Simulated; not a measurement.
Method: DFT PBE, scalar-relativistic, plane waves, PAW. Settings: cutoff 420 eV, Γ-centred meshes spaced at most about 0.3 Å⁻¹, and about 0.25 Å⁻¹ or finer for metals (2π included), Gaussian smearing. No spin polarisation.

These are static total energies at zero pressure.

Two forms of Sr₂Al₂O were relaxed alike.

A.

Space group P2/m (No. 10). a = 7.904 Å, b = 4.340 Å, c = 8.284 Å, α = 90.00°, β = 107.11°, γ = 90.00°
```json
{"atom": "Sr", "site": "2n", "symmetry": "m", "x": "0.1404", "y": "0.5000", "z": "0.8015"}
{"atom": "Sr", "site": "2m", "symmetry": "m", "x": "0.5530", "y": "0.0000", "z": "0.8034"}
{"atom": "Al", "site": "2m", "symmetry": "m", "x": "0.8418", "y": "0.0000", "z": "0.5243"}
{"atom": "Al", "site": "2n", "symmetry": "m", "x": "0.3254", "y": "0.5000", "z": "0.4643"}
{"atom": "O", "site": "2m", "symmetry": "m", "x": "0.7104", "y": "0.0000", "z": "0.0965"}
```

B.

Space group Immm (No. 71). a = 3.307 Å, b = 4.188 Å, c = 18.588 Å, α = 90.00°, β = 90.00°, γ = 90.00°
```csv
atom,site,symmetry,x,y,z
Sr,4j,mm2,0.5000,0.0000,0.9081
Al,4j,mm2,0.0000,0.5000,0.7807
O,2a,mmm,0.0000,0.0000,0.0000
```

Question: Which is lower in energy, and by how much?

Answer: A is lower, by 82 meV/atom. A has space group P2/m (No. 10), 27.2 Å³/atom and no gap on its mesh; B has space group Immm (No. 71), 25.7 Å³/atom and no gap. Counting Al or Sr atoms around O (for each partner element, those within 1.25 times its shortest distance or 1.15 times the sum of covalent radii, where it is the nearest in units of that sum or under 1.3), A and B both have O 4. The lower one is the more open, so pressure narrows the difference. Origin: A, invented, then shaken at random and relaxed again; B, invented.

A magnetic state wasn't ruled out in cells without spin, among them P2/m, Immm. Cells relaxed within their symmetry can be saddle points.
